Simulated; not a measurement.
Theory: DFT PBE, scalar-relativistic, plane waves, PAW, and for the lanthanide a 4f-in-core norm-conserving potential. The screen uses 660 eV, coarse Γ-centred meshes (up to 0.6 Å⁻¹ on the start cell), Gaussian smearing of 0.2 eV, tolerances of 0.08 eV/Å and 0.8 GPa and 16 steps at most, with the symmetry of each start kept. No spin polarisation. Energies are free energies per atom, good to about 0.1 eV/atom between metallic cells, end volumes are rough, and groups of ends are read at 0.1 Å.

Two unrelaxed guesses for NdMo:

A.

```
CELL_PARAMETERS angstrom
3.35068 0.00000 0.00000
0.00000 5.30117 0.00000
0.00000 0.00000 5.43835
ATOMIC_POSITIONS crystal
Nd 0.00000 0.00000 0.59360
Nd 0.50000 0.50000 0.40640
Mo 0.50000 0.00000 0.09950
Mo 0.00000 0.50000 0.90050
```

B.

```
CELL_PARAMETERS angstrom
3.09493 0.00000 0.00000
0.00000 4.73765 0.00000
0.00000 0.00000 6.75726
ATOMIC_POSITIONS crystal
Nd 0.00000 0.50000 0.05953
Nd 0.50000 0.00000 0.94047
Mo 0.00000 0.50000 0.69359
Mo 0.50000 0.00000 0.30641
```

Question: Does the order of the two change on relaxation?

Answer: As given, A is lower by 1.18 eV/atom. Relaxed, B is lower by 0.19 eV/atom, so the order turns round. A goes from Pmmn at 24.1 Å³/atom to Pmmn at 22.7 Å³/atom and gains 0.17 eV/atom. B goes from Pmmn at 24.8 Å³/atom to Pmmn at 22.9 Å³/atom and gains 1.53 eV/atom. The closest pair in A goes from Nd–Mo at 3.13 Å to Nd–Mo at 2.99 Å. The closest pair in B goes from Nd–Mo at 2.47 Å to Nd–Mo at 2.64 Å. At the end: counting all near atoms (those within 1.25 times the shortest distance at each site; a plus sign parts nearer from farther groups), A has Nd 12, Mo 12 and B has Nd 1+4, Mo 5+4. The lowest end among all the guesses of this search lies 0.30 eV/atom under the better of the two.

The lanthanide is trivalent by construction, without f bands, f moments or other valences.

Cost: of two of the runs behind this (PBE cell relaxation; inputs of 4 atoms), the shorter took 44 s of wall time and the longer 53 s, on one thread of Intel Xeon 6975P-C (Granite Rapids). Launch command: `dft run input.yaml --threads 1 --pin off --max-ram 2816MiB --backend cpu --events-out ev --progress --plain --runs-dir out`. The hosts were shared, and the program was a development build.
